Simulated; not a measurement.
# Thickness series of a Zr/GaN/Hf junction, part 4 of 6

Wanted: T(E), the conductance and its decay constant for Zr/GaN/Hf. The lower electrode is Zr hcp(0001), the upper one Hf hcp(0001); the barrier is GaN wurtzite(0001) (whole bilayers). In the first transport cell, after relaxation, the nearest pair of electrode and barrier is Zr–N at 2.12 Å, along the normal, at the lower face and Hf–Ga at 3.00 Å, at a slant, at the upper one. All share a net of side 3.22 Å, which strains the lower electrode by -0.3 %, the upper one by +0.6 % and the barrier by +0.0 %, against typed lattice constants near PBE's. The first steps treat the bulk electrodes alone.

PBE DFT, plane waves, PAW files (the session's first sound run).

So far, transmission at the Fermi level (a spin, zone mean): step 5 (transmission over a wide range of energy) 0.00283. Also channels of the lower lead: step 5 0.792.

## 6. Conductance on a fine mesh, atomic planes in the barrier 4, gap between the electrodes 7.81 Å

Level of this step: PBE DFT, plane waves, PAW files; ballistic transmission by layer matching between semi-infinite leads.

System of this step: Zr/GaN/Hf. The cell holds 26 atoms: 11 Zr, 2 N, 2 Ga and 11 Hf. Its edges and angles: a = 3.220 Å, b = 3.220 Å, c = 73.121 Å, α = 90.0°, β = 90.0°, γ = 120.0°. Regions: left electrode, 11 atoms (11 Zr); barrier, 4 atoms (2 N and 2 Ga); right electrode, 11 atoms (11 Hf). Vacuum lies along c.

The conductance needs T(E) within ten thermal energies of the Fermi level, on steps under 1.5 kT, and a finer mesh (30×30), since the current can rest on few wavevectors.

File input.yaml:

```yaml
crystal:
  lattice:
    - [3.22, 0.0, 0.0]
    - [-1.61, 2.7886018002, 0.0]
    - [0.0, 0.0, 73.1214566083]
  atoms:
    - { symbol: Zr, position: [0.33333333, 0.66666667, 0.0957311345] }
    - { symbol: Zr, position: [0.0, 0.0, 0.1312293457] }
    - { symbol: Zr, position: [0.33333333, 0.66666667, 0.1667275568] }
    - { symbol: Zr, position: [0.0, 0.0, 0.2022257679] }
    - { symbol: Zr, position: [0.33333333, 0.66666667, 0.237723979] }
    - { symbol: Zr, position: [0.0, 0.0, 0.2732221901] }
    - { symbol: Zr, position: [0.33333333, 0.66666667, 0.3087204013] }
    - { symbol: Zr, position: [0.0, 0.0, 0.3442186124] }
    - { symbol: Zr, position: [0.33333333, 0.66666667, 0.3797168235] }
    - { symbol: Zr, position: [0.0, 0.0, 0.4152150346] }
    - { symbol: Zr, position: [0.33333333, 0.66666667, 0.4526334776] }
    - { symbol: "N", position: [0.33333333, 0.66666667, 0.48158355] }
    - { symbol: Ga, position: [0.66666667, 0.33333333, 0.4905304031] }
    - { symbol: "N", position: [0.66666667, 0.33333333, 0.517349026] }
    - { symbol: Ga, position: [0.33333333, 0.66666667, 0.5272385121] }
    - { symbol: Hf, position: [0.66666667, 0.33333333, 0.5594718914] }
    - { symbol: Hf, position: [0.33333333, 0.66666667, 0.5930719053] }
    - { symbol: Hf, position: [0.66666667, 0.33333333, 0.6276493454] }
    - { symbol: Hf, position: [0.33333333, 0.66666667, 0.6622267854] }
    - { symbol: Hf, position: [0.66666667, 0.33333333, 0.6968042254] }
    - { symbol: Hf, position: [0.33333333, 0.66666667, 0.7313816654] }
    - { symbol: Hf, position: [0.66666667, 0.33333333, 0.7659591054] }
    - { symbol: Hf, position: [0.33333333, 0.66666667, 0.8005365454] }
    - { symbol: Hf, position: [0.66666667, 0.33333333, 0.8351139854] }
    - { symbol: Hf, position: [0.33333333, 0.66666667, 0.8696914255] }
    - { symbol: Hf, position: [0.66666667, 0.33333333, 0.9042688655] }
kpoints:
  mp_grid: { grid: [12, 12, 1] }
scf:
  occupations: { method: fermi_dirac, width: 0.1 }
  max_iter: 150
hamiltonian:
  xc: pbe
output:
  transmission:
    kmesh: [30, 30]
    e_range: [-0.26, 0.27]
    de: 0.0375
    leads: [[4, 6], [20, 22]]
```

Command:

```
> dft run input.yaml --threads 4 --pin off --max-ram 12288MiB --backend cpu --events-out ev --progress --plain --runs-dir out
```

Numbers of over 12 decimals in the logs are rounded to 6 here.

What it wrote:

```text
[...]
Crystal: 26 atoms, lattice volume = 656.579 Å³
Basis set: ecut = 420 eV, 13073 PW (Γ)
Bands: 273, of which v1, the nominal top of the filled ones, is band 227 counted from 1 (226 counted from 0)
Symmetry: 6 space group operations
[...]
k-points: 19 of 144 (time reversal used)
[...]
SCF iter   1: F=—  HF=-227292.148664 eV  |F-HF|=—  |Δ(HF+E_count)|=         —  Δρ=1.37e-2  dr2=7.80e2  ethr=1.77e-3  ⟨swp⟩=5.2  Hψ=17125  notcnv=0  defer=12
[...]
SCF iter  11: F=-227291.138649 eV  HF=-227291.138649 eV  |F-HF|=2.42e-9  |Δ(HF+E_count)|=   5.59e-9  Δρ=7.98e-7  dr2=9.10e-9  ethr=2.20e-11  ⟨swp⟩=12.5  Hψ=15378  notcnv=0
SCF 1 converged in 11 iterations: F = -227291.138649 eV  dr2 = 9.10e-9
[...]
transmission: 574 of 5642 steps passed
transmission: 1132 of 5642 steps passed
[...]
transmission: 5642 of 5642 steps passed
SCF converged after 11 iterations
Free energy (F): -227291.138649 eV
[...]
Internal energy: -227290.332304 eV  (E = F + TS)
E sigma→0 (E₀):  -227290.735476 eV
Entropy (-TS):   -0.806345 eV (-31.013 meV/atom)
Fermi energy:    13.034391 eV
[...]
--- Band table (eV; the first three rows and the last of 19) ---
  k-point 0: bands = [... 223 lower, 13.8062, 13.8062, 13.8249, 13.8655, 13.8655, 13.8794, 13.8863, 13.8863, ... 42 higher]
  k-point 1: bands = [... 223 lower, 13.6198, 13.6438, 13.6844, 13.7184, 13.7240, 13.7529, 13.7708, 13.8032, ... 42 higher]
  k-point 2: bands = [... 223 lower, 13.1144, 13.1251, 13.1940, 13.2446, 13.3032, 13.3435, 13.3765, 13.5562, ... 42 higher]
  k-point 18: bands = [... 223 lower, 12.0065, 12.3033, 12.7573, 12.8583, 12.8821, 12.9147, 12.9390, 12.9954, ... 42 higher]
--- Transmission ---
  basis      : 85 plane waves across, 62 finite elements along
  points     : 91, standing for a mesh of 30 x 30
  filling    : by the input's occupations and mesh, since the crystals that have channels conduct as metals do. If one of these is a semiconductor, that mesh has misplaced its level
[...]
filled         : 36.5 meV under the level at which it is neutral
    channels       : 6.733333e-1 a spin
    conductance    : 5.9532e14 S/m² at 300 K; may be off by some 0.1 % by where its bands' edges are placed, 7.6 % from the k-mesh, 10.4 % from the distance to neutral
    slowest decay  : 0.0141 /Å at (0.2333, 0.2000)
[...]
filled         : 25.2 meV under the level at which it is neutral
    channels       : 6.866667e-1 a spin
[...]
slowest decay  : 0.0599 /Å at (0.4333, 0.1333)
  junction   : crystal 0 to crystal 1, 19.38 to 50.39 Å
    transmission   : 3.052012e-2 a spin
    conductance    : 2.7490e13 S/m² at 300 K (2.4594e13 on every other point, 2.7284e13 on every other energy)
    error estimate : 0.7 % from the energy spacing and 2.9 % from band edges of the leads and from resonances (wavevectors taken as independent; lower de), 12.3 % from the k-mesh, 43.6 % from the steps of its leads' Hamiltonians or their offsets (lay more layers), 8.0 % from the distance to neutral
    resistance     : 3.4667e-2 Ω µm² beyond half of each lead's own
```

Run time: 9.2 min. Hardware: 4 threads of Arm Neoverse V1, shared host; peak memory 4.9 GiB; 29 min of CPU time.

This step gave:

```
free energy                                         : -227291.1386 eV
Fermi energy                                        : 13.03 eV
transmission at the Fermi level (a spin, zone mean) : 0.03052
channels of the lower lead                          : 0.6733
channels of the upper lead                          : 0.6867
potential step in the lower lead                    : 67.6 meV
ballistic conductance of the lower lead             : 5.95e14 S/m²
potential step in the upper lead                    : 9.3 meV
ballistic conductance of the upper lead             : 5.77e14 S/m²
junction conductance                                : 2.75e13 S/m²
error estimates by source, in the log's order       : 0.7, 2.9, 12.3, 43.6, 8 %
resistance-area product beyond the leads            : 0.03467 Ω um²
```

One spin. Table of transmission, zone mean by energy, zero at the Fermi level:

```csv
energy (eV),"transmission, zone mean"
-0.260,0.0583
-0.223,0.0551
-0.185,0.0514
-0.147,0.0499
-0.110,0.0461
-0.072,0.0400
-0.035,0.0346
0.003,0.0305
0.040,0.0282
0.077,0.0267
0.115,0.0283
0.152,0.0273
0.190,0.0297
0.228,0.0320
0.265,0.0396
```

One spin. Open channels, zone mean against energy, zero at the Fermi level:

```csv
energy (eV),lower lead,upper lead
-0.260,0.49,0.513
-0.223,0.457,0.573
-0.185,0.497,0.604
-0.147,0.477,0.631
-0.110,0.527,0.631
-0.072,0.6,0.624
-0.035,0.607,0.651
0.003,0.673,0.687
0.040,0.753,0.653
0.077,0.833,0.707
0.115,0.933,0.76
0.152,1.07,0.773
0.190,1.23,0.847
0.228,1.31,0.94
0.265,1.31,0.993
```

Transmission over k1 and k2. At 0.0025 eV from the Fermi level.

Values, 12 rows by 16 columns, each cell a mean:
```
0.000 0.000 0.000 0.002 0.012 0.002 0.000 0.000 0.000 0.000 0.009 0.026 0.031 0.026 0.018 0.003
0.001 0.000 0.000 0.000 0.000 0.000 0.000 0.000 0.000 0.000 0.006 0.021 0.018 0.014 0.017 0.022
0.025 0.001 0.000 0.000 0.000 0.000 0.000 0.000 0.000 0.000 0.000 0.020 0.035 0.022 0.019 0.034
0.019 0.001 0.000 0.000 0.000 0.043 0.128 0.127 0.027 0.000 0.000 0.002 0.013 0.019 0.023 0.027
0.000 0.000 0.000 0.000 0.000 0.216 0.322 0.257 0.291 0.155 0.009 0.000 0.000 0.000 0.000 0.000
0.000 0.000 0.000 0.000 0.000 0.173 0.284 0.057 0.053 0.251 0.193 0.010 0.000 0.000 0.000 0.000
0.000 0.000 0.000 0.000 0.000 0.017 0.217 0.246 0.097 0.170 0.333 0.064 0.000 0.000 0.000 0.000
0.006 0.012 0.008 0.000 0.000 0.000 0.004 0.135 0.273 0.327 0.295 0.048 0.000 0.000 0.000 0.000
0.034 0.022 0.020 0.030 0.020 0.001 0.000 0.000 0.000 0.000 0.000 0.000 0.000 0.000 0.000 0.014
0.028 0.025 0.015 0.022 0.029 0.010 0.000 0.000 0.000 0.000 0.000 0.000 0.000 0.000 0.000 0.002
0.005 0.020 0.018 0.021 0.019 0.022 0.000 0.000 0.000 0.000 0.000 0.000 0.000 0.000 0.000 0.000
0.000 0.002 0.014 0.031 0.033 0.019 0.000 0.000 0.000 0.000 0.001 0.019 0.021 0.006 0.000 0.000
```
Columns: k1 (b1) from -0.5 to 0.467; rows upwards: k2 (b2) from -0.5 to 0.467.

G = 2.7e13 S/m² (1/G = 0.0364 Ω µm²). The largest error estimate is 44 %, from the leads' potential steps. In the worse lead the potential repeats within 68 meV, which the program flags as too much for a lead, so G carries that doubt. By hand, Landauer's formula with T at one energy: G = (e²/h) ΣT / A = 3.874e-5 S × 0.0610 / 8.979 Å² = 2.6e13 S/m², with T summed over both spins. The printed value averages T over the Fermi window and is 1.0 times this.

## 7. Conductance, 30 atoms

System of this step: Zr/GaN/Hf. The cell holds 30 atoms: 11 Zr, 4 N, 4 Ga and 11 Hf. Cell: a = 3.220 Å, b = 3.220 Å, c = 78.370 Å, α = 90.0°, β = 90.0°, γ = 120.0°. Regions: left electrode, 11 atoms (11 Zr); barrier, 8 atoms (4 N and 4 Ga); right electrode, 11 atoms (11 Hf). Vacuum lies along c.

Barrier layers are added or taken out in the middle, and the relaxed faces stay.

File input.yaml:

```yaml
crystal:
  lattice:
    - [3.22, 0.0, 0.0]
    - [-1.61, 2.7886018002, 0.0]
    - [0.0, 0.0, 78.3700477507]
  atoms:
    - { symbol: Zr, position: [0.33333333, 0.66666667, 0.0893198384] }
    - { symbol: Zr, position: [0.0, 0.0, 0.1224406668] }
    - { symbol: Zr, position: [0.33333333, 0.66666667, 0.1555614952] }
    - { symbol: Zr, position: [0.0, 0.0, 0.1886823236] }
    - { symbol: Zr, position: [0.33333333, 0.66666667, 0.221803152] }
    - { symbol: Zr, position: [0.0, 0.0, 0.2549239804] }
    - { symbol: Zr, position: [0.33333333, 0.66666667, 0.2880448089] }
    - { symbol: Zr, position: [0.0, 0.0, 0.3211656373] }
    - { symbol: Zr, position: [0.33333333, 0.66666667, 0.3542864657] }
    - { symbol: Zr, position: [0.0, 0.0, 0.3874072941] }
    - { symbol: Zr, position: [0.33333333, 0.66666667, 0.4223197528] }
    - { symbol: "N", position: [0.33333333, 0.66666667, 0.4493309837] }
    - { symbol: Ga, position: [0.66666667, 0.33333333, 0.4576786491] }
    - { symbol: "N", position: [0.66666667, 0.33333333, 0.4827011779] }
    - { symbol: Ga, position: [0.33333333, 0.66666667, 0.4912027894] }
    - { symbol: "N", position: [0.33333333, 0.66666667, 0.5161887768] }
    - { symbol: Ga, position: [0.66666667, 0.33333333, 0.524706963] }
    - { symbol: "N", position: [0.66666667, 0.33333333, 0.5496730797] }
    - { symbol: Ga, position: [0.33333333, 0.66666667, 0.5589002481] }
    - { symbol: Hf, position: [0.66666667, 0.33333333, 0.5889748966] }
    - { symbol: Hf, position: [0.33333333, 0.66666667, 0.6203246537] }
    - { symbol: Hf, position: [0.66666667, 0.33333333, 0.6525863768] }
    - { symbol: Hf, position: [0.33333333, 0.66666667, 0.6848480999] }
    - { symbol: Hf, position: [0.66666667, 0.33333333, 0.717109823] }
    - { symbol: Hf, position: [0.33333333, 0.66666667, 0.7493715461] }
    - { symbol: Hf, position: [0.66666667, 0.33333333, 0.7816332692] }
    - { symbol: Hf, position: [0.33333333, 0.66666667, 0.8138949923] }
    - { symbol: Hf, position: [0.66666667, 0.33333333, 0.8461567154] }
    - { symbol: Hf, position: [0.33333333, 0.66666667, 0.8784184385] }
    - { symbol: Hf, position: [0.66666667, 0.33333333, 0.9106801616] }
kpoints:
  mp_grid: { grid: [12, 12, 1] }
scf:
  occupations: { method: fermi_dirac, width: 0.1 }
  max_iter: 150
hamiltonian:
  xc: pbe
output:
  transmission:
    kmesh: [30, 30]
    e_range: [-0.26, 0.27]
    de: 0.0375
    leads: [[4, 6], [24, 26]]
```

What it wrote:

```text
[...]
Crystal: 30 atoms, lattice volume = 703.708 Å³
Basis set: ecut = 420 eV, 13977 PW (Γ)
Bands: 294, of which v1, the nominal top of the filled ones, is band 245 counted from 1 (244 counted from 0)
Symmetry: 6 space group operations
[...]
k-points: 19 of 144 (time reversal used)
[...]
SCF iter   1: F=—  HF=-235628.477406 eV  |F-HF|=—  |Δ(HF+E_count)|=         —  Δρ=1.62e-2  dr2=1.57e3  ethr=1.77e-3  ⟨swp⟩=5.5  Hψ=18784  notcnv=0  defer=44
[...]
SCF iter  11: F=-235626.937471 eV  HF=-235626.937471 eV  |F-HF|=1.95e-8  |Δ(HF+E_count)|=   4.12e-8  Δρ=1.25e-6  dr2=4.25e-8  ethr=2.04e-11  ⟨swp⟩=14.6  Hψ=19683  notcnv=0
SCF 1 converged in 11 iterations: F = -235626.937471 eV  dr2 = 4.25e-8
[...]
transmission: 637 of 6279 steps passed
transmission: 1258 of 6279 steps passed
[...]
transmission: 6279 of 6279 steps passed
SCF converged after 11 iterations
Free energy (F): -235626.937471 eV
[...]
Internal energy: -235626.128656 eV  (E = F + TS)
E sigma→0 (E₀):  -235626.533063 eV
Entropy (-TS):   -0.808815 eV (-26.961 meV/atom)
Fermi energy:    12.875262 eV
[...]
--- Band table (eV; the first three rows and the last of 19) ---
  k-point 0: bands = [... 241 lower, 13.6470, 13.6470, 13.6641, 13.7051, 13.7051, 13.7173, 13.7273, 13.7273, ... 45 higher]
  k-point 1: bands = [... 241 lower, 13.4589, 13.4838, 13.5248, 13.5594, 13.5655, 13.5915, 13.6141, 13.6446, ... 45 higher]
  k-point 2: bands = [... 241 lower, 12.9560, 12.9689, 13.0317, 13.0860, 13.1414, 13.1867, 13.2140, 13.3954, ... 45 higher]
  k-point 18: bands = [... 241 lower, 11.8735, 12.1441, 12.5884, 12.6996, 12.7236, 12.7811, 12.8309, 12.8329, ... 45 higher]
--- Transmission ---
  basis      : 85 plane waves across, 69 finite elements along
  points     : 91, standing for a mesh of 30 x 30
[...]
filled         : 36.4 meV under the level at which it is neutral
    channels       : 6.733333e-1 a spin
[...]
slowest decay  : 0.0141 /Å at (0.2333, 0.2000)
[...]
filled         : 25.3 meV under the level at which it is neutral
    channels       : 6.866667e-1 a spin
[...]
slowest decay  : 0.0599 /Å at (0.4333, 0.1333)
  junction   : crystal 0 to crystal 1, 19.38 to 55.63 Å
    transmission   : 2.851143e-3 a spin
[...]
resistance     : 3.8342e-1 Ω µm² beyond half of each lead's own
```

Elapsed: 11 min, on 4 threads; peak memory 5.5 GiB; 35 min of CPU time.

This step gave:

```yaml
free_energy: -235626.9375 eV
fermi_energy: 12.88 eV
transmission_at_the_fermi_level_a_spin_zone_mean: 0.002851
potential_step_in_the_lower_lead: 67.7 meV
potential_step_in_the_upper_lead: 10.2 meV
junction_conductance: 2.60e12 S/m²
error_estimates_by_source_in_the_log_s_order: 0.2, 13.2, 13.1, 58.8, 18.7 %
resistance_area_product_beyond_the_leads: 0.3834 Ω um²
```

One spin. Transmission, zone mean against energy, zero at the Fermi level:

```csv
energy (eV),"transmission, zone mean"
-0.260,0.0103
-0.223,0.00955
-0.185,0.00803
-0.147,0.00681
-0.110,0.00555
-0.072,0.00438
-0.035,0.00352
0.003,0.00285
0.040,0.00232
0.077,0.00186
0.115,0.00143
0.152,0.00119
0.190,0.00101
0.228,9.2e-4
0.265,0.00114
```

One spin. Table of open channels, zone mean by energy, zero at the Fermi level:

```csv
energy (eV),lower lead,upper lead
-0.260,0.49,0.513
-0.223,0.457,0.573
-0.185,0.497,0.604
-0.147,0.477,0.631
-0.110,0.527,0.618
-0.072,0.6,0.624
-0.035,0.607,0.651
0.003,0.673,0.687
0.040,0.753,0.653
0.077,0.833,0.707
0.115,0.933,0.76
0.152,1.07,0.773
0.190,1.23,0.847
0.228,1.31,0.94
0.265,1.31,0.993
```

Transmission over k1 and k2. At 0.0025 eV from the Fermi level.

Ten even steps from '_' (0.00 × 1e-2) to '@' (4.58 × 1e-2), each cell a mean:
```
____________________________________________________________
____________________________________________________________
____________________________________________________________
____________________________________________________________
____________________________________________________________
____________________________________________________________
______________________..::::..______________________________
____________________--++%%%%##==::__________________________
____________________++@@@@####%%@@++..______________________
____________________==@@%%--..::++@@##..____________________
____________________::##@@--____..++@@++____________________
______________________::%%%%==....--%%@@==__________________
________________________::##@@##++**@@@@++__________________
__________________________..==**@@@@@@##==__________________
________________________________::----::____________________
____________________________________________________________
____________________________________________________________
____________________________________________________________
____________________________________________________________
____________________________________________________________
____________________________________________________________
____________________________________________________________
```
Columns: k1 (b1) from -0.5 to 0.467; rows upwards: k2 (b2) from -0.5 to 0.467.

G = 2.6e12 S/m² (1/G = 0.385 Ω µm²), 0.094 times the step before of this kind. The largest error estimate is 59 %, from the leads' potential steps. In the worse lead the potential repeats within 68 meV, which the program flags as too much for a lead, so G carries that doubt.

(Continued in part 5 of 6.)

[Logs are printed without paths, hosts, clocks, repeated set-up lines and the standing remarks that a program may print on its own settings, such as how far it seeks lower states.]

[Hosts, paths, dates, database ids (printed as entryN), source tags and the programs' standing remarks are cut or masked in the printed files.]
